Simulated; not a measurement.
## ThS₂ (cotunnite structure)

Method: PBE, scalar-relativistic; no spin polarisation; PAW, 420 eV, 4×6×4 k-mesh, Gaussian smearing of 0.05 eV; PAW files: the program's generated set soft_2.

```yaml
crystal:
  lattice:
    - [7.27981, 0.00000, 0.00000]
    - [0.00000, 4.29957, 0.00000]
    - [0.00000, 0.00000, 8.64994]
  atoms:
    - { symbol: Th, position: [0.74976, 0.25000, 0.61713] }
    - { symbol: Th, position: [0.24976, 0.25000, 0.88287] }
    - { symbol: Th, position: [0.25024, 0.75000, 0.38287] }
    - { symbol: Th, position: [0.75024, 0.75000, 0.11713] }
    - { symbol: S, position: [0.63942, 0.25000, 0.92915] }
    - { symbol: S, position: [0.13942, 0.25000, 0.57085] }
    - { symbol: S, position: [0.36058, 0.75000, 0.07085] }
    - { symbol: S, position: [0.86058, 0.75000, 0.42915] }
    - { symbol: S, position: [0.52747, 0.25000, 0.33514] }
    - { symbol: S, position: [0.02747, 0.25000, 0.16486] }
    - { symbol: S, position: [0.47253, 0.75000, 0.66486] }
    - { symbol: S, position: [0.97253, 0.75000, 0.83514] }
```

The start was a prototype's sites filled with these elements; the Crystallography Open Database holds the compound in this structure.

The cell has space group Pnma (read at 0.01 Å). In it the stress is -0.01, 0.00, -0.01, 0.00, 0.00, 0.00 GPa and the largest force component 0.001 eV/Å. Each change below starts from this cell, without further relaxation. Stress is in GPa, positive in compression, in the order xx, yy, zz, yz, xz, xy; energies are counted from the cell above.

Task: What happens when atom 2 (Th) is moved by 0.20 Å along y?

Result: The energy changes by 102.7 meV per cell, and the force on it along the shift is -1.054 eV/Å (−F/u = 5.27 eV/Å²). Stress: 0.25, 0.39, 0.29, 0.82, 0.13, 0.01. The gap on the mesh goes from 1.04 eV to 1.08 eV.
```
atom  Fx (eV/Å)      Fy      Fz
 Th1      0.011   0.001   0.003
 Th2     -0.030  -1.054  -0.189
 Th3     -0.022  -0.020   0.021
 Th4      0.019  -0.019   0.012
  S5      0.007   0.018   0.004
  S6      0.002   0.035  -0.016
  S7      0.111   0.814   0.221
  S8     -0.005   0.020   0.003
  S9      0.001  -0.001  -0.001
 S10      0.001   0.041  -0.006
 S11      0.017  -0.056  -0.013
 S12     -0.114   0.220  -0.038
```
In a harmonic crystal the energy would rise by −½F·u = ½ × 5.27 × 0.20² eV = 105.4 meV, which matches.

Task: What happens when atom 3 (Th) is moved by 0.08 Å along z?

Result: The energy changes by 32.9 meV per cell, and the force on it along the shift is -0.819 eV/Å (−F/u = 10.24 eV/Å²). Stress: 0.08, 0.43, 0.04, 0.00, 0.03, 0.00. The gap on the mesh goes from 1.04 eV to 1.07 eV.
| atom | Fx (eV/Å) | Fy | Fz |
| --- | --- | --- | --- |
| Th1 | -0.007 | 0.000 | -0.014 |
| Th2 | 0.034 | 0.000 | 0.247 |
| Th3 | 0.177 | 0.000 | -0.819 |
| Th4 | 0.007 | 0.000 | 0.011 |
| S5 | 0.004 | 0.000 | -0.075 |
| S6 | -0.095 | 0.000 | 0.203 |
| S7 | -0.070 | 0.000 | 0.185 |
| S8 | -0.011 | 0.000 | 0.102 |
| S9 | -0.003 | 0.000 | 0.101 |
| S10 | -0.057 | 0.000 | -0.014 |
| S11 | 0.035 | 0.000 | 0.132 |
| S12 | -0.014 | 0.000 | -0.060 |
In a harmonic crystal the energy would rise by −½F·u = ½ × 10.24 × 0.08² eV = 32.8 meV, which matches.

Task: A single strain component, atoms carried along, gave the stress -4.45, -1.86, -1.84, 0.00, 0.00, 0.00. Which component, and about how large?

Result: An engineering strain of 3 % in xx; the energy changes by 116.9 meV per cell.

Task: What stress follows from an engineering strain of -1 % in yz, atoms carried along?

Result: 0.00, 0.01, 0.00, 0.51, 0.00, 0.00 GPa; the energy changes by 4.3 meV per cell. The gap on the mesh goes from 1.04 eV to 1.03 eV.
```
atom  Fx (eV/Å)      Fy      Fz
 Th1     -0.002   0.068   0.000
 Th2     -0.002  -0.068   0.000
 Th3      0.002  -0.068   0.000
 Th4      0.002   0.068   0.000
  S5     -0.001  -0.056  -0.002
  S6     -0.001   0.056   0.002
  S7      0.001   0.056   0.002
  S8      0.001  -0.056  -0.002
  S9      0.000  -0.026   0.001
 S10      0.000   0.026  -0.001
 S11      0.000   0.026  -0.001
 S12      0.000  -0.026   0.001
```
The change of the stress over the strain gives a clamped-atom stiffness of about 51 GPa for this component.
In a harmonic crystal the energy would rise by V(½Cε² − σ₀ε), with σ₀ the stress of the unstrained cell, = 4.3 meV, which matches.

Task: All atoms and the cell are disturbed at random:
```xyz
12
Lattice="7.3279 -0.0501 0.0383 -0.0296 4.3478 0.0376 0.0456 0.0757 8.6557" Properties=species:S:1:pos:R:3 pbc="T T T"
Th    5.6017    1.0373    5.3510
Th    1.8985    1.1581    7.5759
Th    1.7216    3.2555    3.3563
Th    5.4531    3.1580    1.0655
S     4.7050    1.2556    8.1068
S     1.0729    1.1131    5.0130
S     2.5406    3.2255    0.6922
S     6.2993    3.2239    3.7415
S     3.8425    1.1179    2.9024
S     0.2327    1.0915    1.4230
S     3.5356    3.2750    5.8363
S     7.1601    3.3288    7.3258
```
Give the energy change, the stress and the forces.

Result: 398.3 meV per cell; stress -1.38, -2.20, -0.24, 0.16, -0.23, 0.79 GPa. The gap on the mesh goes from 1.04 eV to 0.98 eV.
| atom | Fx (eV/Å) | Fy | Fz |
| --- | --- | --- | --- |
| Th1 | -0.843 | 0.039 | 0.399 |
| Th2 | 0.325 | 0.038 | 1.436 |
| Th3 | 1.054 | 0.233 | -0.381 |
| Th4 | -0.244 | 0.733 | 0.047 |
| S5 | 0.144 | -1.183 | -0.540 |
| S6 | -0.213 | -0.124 | -0.813 |
| S7 | 0.355 | 0.291 | -0.382 |
| S8 | -0.139 | 0.044 | 0.323 |
| S9 | 0.180 | -0.077 | 0.369 |
| S10 | -0.280 | -0.008 | 0.093 |
| S11 | -0.266 | 0.061 | -0.299 |
| S12 | -0.071 | -0.047 | -0.253 |

Kohn–Sham gaps of semilocal functionals lie under measured ones, often by a third or more. For elements this heavy, spin–orbit coupling would shift levels and gaps; it isn't included here.

Cost: 6 timed runs behind this (PBE single point; inputs of 12 atoms) took 7.1 to 25 s of wall time each (median 10 s), on 8 threads (processor not recorded). The program was a development build.
